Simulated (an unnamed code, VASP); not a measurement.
## SnGe in VASP and in the unnamed code

File INCAR:

```
SYSTEM = SnGe
ALGO     = Normal         ! electronic algorithm
EDIFF    = 1E-7           ! SCF threshold, eV
ENCUT    = 520            ! plane-wave cutoff, eV
GGA      = PE             ! functional
ISIF     = 2              ! what is computed and relaxed
ISMEAR   = -1             ! smearing method
LASPH    = .TRUE.         ! aspherical terms in the spheres
LCHARG   = .FALSE.        ! write CHGCAR
LREAL    = .FALSE.        ! projectors in reciprocal space
LWAVE    = .FALSE.        ! write WAVECAR
NBANDS   = 21             ! bands
NELM     = 60             ! most SCF steps
PREC     = Accurate       ! precision mode
SIGMA    = 0.05           ! smearing width, eV
```

File KPOINTS:

```
k-points
0
G
  8 8 8
  0 0 0
```

Contents of POSCAR:

```
SnGe
1.0
    0.0000000000      2.8816289435      2.8816289435
    2.8816289435      0.0000000000      2.8816289435
    2.8816289435      2.8816289435      0.0000000000
Sn Ge
1 1
Direct
    0.5000000000      0.5000000000      0.5000000000
    0.0000000000      0.0000000000      0.0000000000
```

Contents of input.yaml:

```yaml
crystal:
  lattice:
    - [0.0, 2.8816289435, 2.8816289435]
    - [2.8816289435, 0.0, 2.8816289435]
    - [2.8816289435, 2.8816289435, 0.0]
  atoms:
    - { symbol: Sn, position: [0.5, 0.5, 0.5] }
    - { symbol: Ge, position: [0.0, 0.0, 0.0] }
hamiltonian:
  xc: pbe
  pseudopotentials: { kind: paw }
kpoints:
  mp_grid: { grid: [8, 8, 8] }
scf:
  occupations: { method: fermi_dirac, width: 0.05 }
output:
  forces: true
  stress: true
  eigenvalues: true
```

Change from the starting cell: volume scaled by 0.98.

Alike in both runs: task single point; functional PBE; k mesh 8 × 8 × 8; occupations fermi-dirac, width 0.05 eV; no spin polarisation.

|  | VASP | unnamed code |
| --- | --- | --- |
| version | VASP 6.6.1 | unnamed code |
| potentials or method | VASP PAW PBE potentials, release 64 (Sn_d, Ge_d) | unnamed-code PAW |
| plane-wave cutoff (eV) | 520 | 420 |
| valence electrons in the cell | 28 | 28 |

|  | VASP | unnamed code | unnamed code less VASP |
| --- | --- | --- | --- |
| gap on the k mesh at the Fermi level (eV) | none | none | - |
| pressure (GPa) | 1.1 | 1.2 | +0.03 |

A gap of «none» marks a metal or a gap that the smearing closes.

Cost of the runs:

- unnamed code: 1.1 s of wall time on 1 thread of an Intel Xeon at 2.3 GHz, started by `dft run input.yaml --threads 1 --pin off --max-ram 3584MiB --backend cpu --events-out ev --progress --plain --runs-dir out`.

Each run was timed once on a host shared with other jobs, which can slow it. A time includes anything else that the run computed. The unnamed code was a development build.
